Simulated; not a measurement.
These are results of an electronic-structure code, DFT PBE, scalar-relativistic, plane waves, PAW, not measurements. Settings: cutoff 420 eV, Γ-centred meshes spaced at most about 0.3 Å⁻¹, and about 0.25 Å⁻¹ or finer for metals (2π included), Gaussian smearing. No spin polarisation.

Each guess is relaxed in cell and atoms at zero pressure, on a coarse mesh first where it starts far from rest and then on a converged one. The steps can't lower the symmetry of the start, but it can rise. Energies are static (0 K, no zero-point motion).

Two unrelaxed guesses for ScTeAs₃:

A.

```yaml
crystal:
  lattice:
    - [0.00000, 5.02932, 5.02932]
    - [5.02932, 0.00000, 5.02932]
    - [5.02932, 5.02932, 0.00000]
  atoms:
    - { symbol: Sc, position: [0.50000, 0.50000, 0.50000] }
    - { symbol: Sc, position: [0.00000, 0.00000, 0.00000] }
    - { symbol: Te, position: [0.75000, 0.75000, 0.75000] }
    - { symbol: Te, position: [0.25000, 0.25000, 0.25000] }
    - { symbol: As, position: [0.76670, 0.23330, 0.23330] }
    - { symbol: As, position: [0.23330, 0.23330, 0.76670] }
    - { symbol: As, position: [0.23330, 0.76670, 0.76670] }
    - { symbol: As, position: [0.23330, 0.76670, 0.23330] }
    - { symbol: As, position: [0.76670, 0.23330, 0.76670] }
    - { symbol: As, position: [0.76670, 0.76670, 0.23330] }
```

B.

```yaml
crystal:
  lattice:
    - [4.83141, 0.00000, 0.00000]
    - [-2.41570, 4.18412, 0.00000]
    - [0.00000, 0.00000, 7.62398]
  atoms:
    - { symbol: Sc, position: [0.66667, 0.33333, 0.22507] }
    - { symbol: Te, position: [0.33333, 0.66667, 0.77965] }
    - { symbol: As, position: [0.00000, 0.00000, 0.00449] }
    - { symbol: As, position: [0.33333, 0.66667, 0.36494] }
    - { symbol: As, position: [0.66667, 0.33333, 0.62586] }
```

Question: Which guess leads to the lower structure, and by how much?

Answer: B ends lower, by 0.49 eV/atom. A: Fm-3m at 25.4 Å³/atom → Pm-3m (cubic perovskite type) at 26.9 Å³/atom; B: P3m1 at 30.8 Å³/atom → P3m1 at 24.6 Å³/atom. Counting As atoms around Sc and Te (those within 1.25 times the shortest such distance or 1.15 times the sum of covalent radii, 1.27 where that leaves under three; a plus sign parts nearer from farther groups; the shortest distance is added where it exceeds 1.18 times the sum of covalent radii), the end of A has Sc 6, Te 12 from 3.6 Å and the end of B has Sc 7, Te 4+3. End of A. Conventional cell: a = 5.121 Å. Sc is surrounded by 6 As at 2.56 Å; Te has 12 As at 3.62 Å (long against covalent radii, as for large ions); As has 2 Sc at 2.56 Å, 4 Te at 3.62 Å and 8 As at 3.62 Å. End of B. Conventional cell: a = 4.336 Å, c = 7.557 Å. Sc is surrounded by 7 As at 2.73–2.83 Å; Te is surrounded by 4 As at 2.88–2.91 Å and 3 As at 3.35 Å; As on its first site is surrounded by 3 Sc at 2.73 Å, 3 Te at 3.35 Å and 3 As at 3.48 Å; 2 more sites not described.

Ends held by symmetry can be saddle points. Spin–orbit coupling, which can matter for Te, is left out.
